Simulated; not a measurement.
**V started on a Sn site in chalcopyrite ZnSnP2, 64 atoms, charge 0**

The calculation used DFT, PBEsol, PAW, plane waves.

Command:

```sh
dft run in.yaml --threads 8 --pin off --max-ram 118750MiB --runs-dir r --events-out ev --progress --plain --backend cuda --devices 0, --max-vram 170GiB
```

The input less its lattice and atoms (starting moments on atoms near the defect: 3 μB in all):

```yaml
crystal:
  symmetry: { detect: false }
kpoints:
  mp_grid: { grid: [1, 1, 1], shift: [0.25, 0.25, 0.25] }
hamiltonian:
  xc: pbesol
magnetization:
  spin_polarized: true
scf:
  occupations: { method: fermi_dirac, width: 0.01 }
relax:
  f_tol: 0.03
  max_steps: 80
  escape_saddle: false
  adjacent_minimum: "off"
output:
  forces: true
  eigenvalues: true
  populations: true
```

Start:

```xyz
64
Lattice="11.2438 -0.0002 -0.0001 -0.0002 11.2438 -0.0001 -0.0001 -0.0001 11.2810" Properties=species:S:1:pos:R:3 pbc="T T T"
Zn   11.2170    0.0181   11.2617
Zn    0.0246    5.6137    0.0098
Zn    5.6357   11.2125   11.2670
Zn    5.6200    5.6248    0.0018
Zn   11.2407    2.7927    2.8361
Zn    0.0095    8.4337    2.7895
Zn    5.5887    2.8242    2.8152
Zn    5.6281    8.4491    2.8274
Zn    2.8385    0.0222    8.4725
Zn    2.8077    5.6135    8.4574
Zn    8.4534    0.0233    8.4753
Zn    8.4286    5.6158    8.4212
Zn    2.8199    2.8167    5.6438
Zn    2.8215    8.4379    5.6344
Zn    8.3972    2.8069    5.6187
Zn    8.4072    8.4512    5.6037
Sn    0.0029   11.2416    5.6598
Sn   11.2353    5.5922    5.6370
Sn    5.6025    0.0064    5.6547
Sn    2.8282   11.2319    2.8202
Sn    2.7797    5.6171    2.8154
Sn    8.4468    0.0134    2.8212
Sn    8.4345    5.5905    2.8513
Sn    2.7981    2.8240    0.0325
Sn    2.8080    8.4504    0.0094
Sn    8.4413    2.8213    0.0094
Sn    8.3988    8.4320   11.2720
Sn    0.0241    2.7816    8.4197
Sn   11.2371    8.4436    8.4658
Sn    5.6322    2.8325    8.4527
Sn    5.6544    8.4270    8.4659
V     5.6271    5.6393    5.6599
P     1.2699    1.3917    1.3549
P     1.2842    7.0278    1.4318
P     6.8691    1.3980    1.3836
P     6.9230    7.0429    1.4215
P     1.5669    1.3984    7.0740
P     1.5752    7.0216    7.0272
P     7.1907    1.4176    7.0740
P     7.1633    7.0252    7.0490
P     4.3370    4.2305    1.4058
P     4.3498    9.8518    1.3917
P     9.9507    4.2475    1.3998
P     9.9571    9.8496    1.3919
P     4.2189    1.5346    4.2376
P     4.2004    7.1667    4.2274
P     9.8349    1.5738    4.2507
P     9.8279    7.2054    4.2296
P     1.3710    4.0872    4.2268
P     1.3995    9.6873    4.2130
P     7.0031    4.0683    4.2021
P     7.0234    9.6862    4.2244
P     4.2362    1.2546    9.8620
P     4.2300    6.9183    9.8632
P     9.8642    1.3301    9.8853
P     9.8437    6.8823    9.8516
P     4.1072    4.2224    7.0697
P     4.0751    9.8663    7.0493
P     9.7563    4.1858    7.0971
P     9.6837    9.8455    7.0256
P     1.4150    4.3597    9.8672
P     1.3920    9.9621    9.8446
P     7.0304    4.3725    9.8554
P     7.0313    9.9801    9.8496
```

Steps:

```csv
step,energy less the first (eV),largest force component (eV/Å)
start,0.000,1.043
1,-0.976,0.436
2,-1.051,0.079
3,-1.058,0.028
```

A structure on the way, about -0.98 eV from the start:

```xyz
64
Lattice="11.2438 -0.0002 -0.0001 -0.0002 11.2438 -0.0001 -0.0001 -0.0001 11.2810" Properties=species:S:1:pos:R:3 pbc="T T T"
Zn   11.2276    0.0090   11.2723
Zn    0.0062    5.6184   11.2641
Zn    5.6349   11.2270   11.2753
Zn    5.6081    5.6232   11.2762
Zn   11.2407    2.7944    2.8347
Zn    0.0048    8.4184    2.8089
Zn    5.6218    2.8456    2.8386
Zn    5.6214    8.4192    2.8495
Zn    2.8391    0.0184    8.4656
Zn    2.8272    5.6119    8.4298
Zn    8.4352    0.0014    8.4554
Zn    8.3895    5.6261    8.4016
Zn    2.8441    2.8523    5.6511
Zn    2.8446    8.4079    5.6318
Zn    8.3654    2.8246    5.6093
Zn    8.3919    8.4084    5.6149
Sn    0.0089    0.0043    5.6409
Sn    0.0140    5.6496    5.6466
Sn    5.6378    0.0076    5.6613
Sn    2.8209    0.0119    2.8335
Sn    2.8380    5.6615    2.8634
Sn    8.4268    0.0116    2.8346
Sn    8.4167    5.6263    2.8585
Sn    2.8295    2.8092   11.2809
Sn    2.8195    8.4418   11.2775
Sn    8.4251    2.8393    0.0021
Sn    8.4421    8.4223   11.2804
Sn    0.0195    2.8357    8.4565
Sn    0.0103    8.4165    8.4429
Sn    5.6160    2.8403    8.4460
Sn    5.6433    8.4171    8.4238
V     5.6080    5.6097    5.6079
P     1.2713    1.3823    1.3977
P     1.2699    7.0220    1.4025
P     6.8798    1.4060    1.4012
P     6.8864    7.0210    1.4176
P     1.5677    1.4161    7.0562
P     1.5598    7.0344    7.0437
P     7.1656    1.4175    7.0598
P     7.0427    6.9169    6.9386
P     4.3462    4.2349    1.4279
P     4.3659    9.8460    1.4187
P     9.9736    4.2428    1.4124
P     9.9716    9.8484    1.4132
P     4.2316    1.5567    4.2439
P     4.3184    7.0856    4.3294
P     9.8255    1.5654    4.2515
P     9.8399    7.1601    4.2482
P     1.3956    4.0835    4.2162
P     1.4083    9.6819    4.2247
P     6.9251    4.1773    4.2944
P     7.0094    9.6959    4.2359
P     4.2246    1.2710    9.8746
P     4.2132    6.9024    9.8547
P     9.8417    1.2855    9.8680
P     9.8128    6.8787    9.8348
P     4.1920    4.3200    6.9781
P     4.0813    9.8344    7.0498
P     9.7010    4.2207    7.0292
P     9.6846    9.8135    7.0274
P     1.4342    4.3648    9.8665
P     1.4062    9.9734    9.8601
P     7.0249    4.3691    9.8639
P     7.0332    9.9665    9.8666
```

End:

```
Zn Sn V P
1.0
    11.24383   -0.00024   -0.00005
    -0.00024   11.24383   -0.00005
    -0.00005   -0.00005   11.28096
Zn Sn V P
16 15 1 32
Direct
  0.99938 0.00051 0.99939
  0.99946 0.50080 0.99815
  0.50086 0.99898 0.99934
  0.49930 0.50035 0.99913
  0.99980 0.25016 0.24930
  0.00076 0.75001 0.24888
  0.50192 0.25170 0.25183
  0.49956 0.74794 0.25201
  0.25033 0.00100 0.75014
  0.25125 0.49949 0.74721
  0.75014 0.99914 0.74950
  0.74701 0.50069 0.74472
  0.25178 0.25498 0.50123
  0.25290 0.74901 0.49904
  0.74582 0.25098 0.49920
  0.74808 0.74642 0.49952
  0.00083 0.00093 0.50052
  0.00088 0.50041 0.49991
  0.50012 0.00093 0.50118
  0.25144 0.00170 0.25140
  0.25233 0.50266 0.25285
  0.75000 0.00071 0.25114
  0.74882 0.50065 0.25233
  0.25145 0.25102 0.00189
  0.25114 0.75100 0.00013
  0.75064 0.25137 0.00021
  0.75062 0.75011 0.00023
  0.00016 0.25158 0.75039
  0.00101 0.75057 0.75004
  0.50006 0.25301 0.74928
  0.50077 0.74732 0.74636
  0.49771 0.49739 0.49703
  0.11297 0.12434 0.12450
  0.11383 0.62443 0.12395
  0.61283 0.12535 0.12465
  0.61214 0.62445 0.12441
  0.13823 0.12751 0.62555
  0.13789 0.62568 0.62434
  0.63694 0.12563 0.62618
  0.62178 0.61197 0.61228
  0.38809 0.37646 0.12670
  0.38801 0.87506 0.12694
  0.88716 0.37671 0.12541
  0.88702 0.87601 0.12554
  0.37607 0.13885 0.37672
  0.38547 0.62808 0.38468
  0.87436 0.13891 0.37574
  0.87625 0.63751 0.37519
  0.12460 0.36333 0.37359
  0.12584 0.86223 0.37406
  0.61634 0.37363 0.38273
  0.62386 0.86274 0.37535
  0.37515 0.11362 0.87475
  0.37397 0.61283 0.87353
  0.87420 0.11320 0.87382
  0.87236 0.61244 0.87125
  0.37455 0.38544 0.61825
  0.36239 0.87500 0.62447
  0.86261 0.37445 0.62284
  0.86209 0.87315 0.62356
  0.12708 0.38777 0.87491
  0.12553 0.88774 0.87543
  0.62590 0.38866 0.87500
  0.62501 0.88500 0.87356
```

The calculation finished and met its thresholds.

Time: 9.1 s of wall time on one NVIDIA GB200 with 8 processor threads, on a host shared with other runs; peak host memory 2.2 GiB.

Task: How much energy did the relaxation gain, and which atom moved most?

Result: 1.06 eV in 3 steps, from a start with small random displacements; atom 40 (P) moved 0.27 Å, the median atom 0.03 Å (drift of the whole cell removed).

The moment started at 3 μB and ended at 1.0 μB; no other spin state is shown. The one k point has no symmetry partners, which can distort the end along one axis.
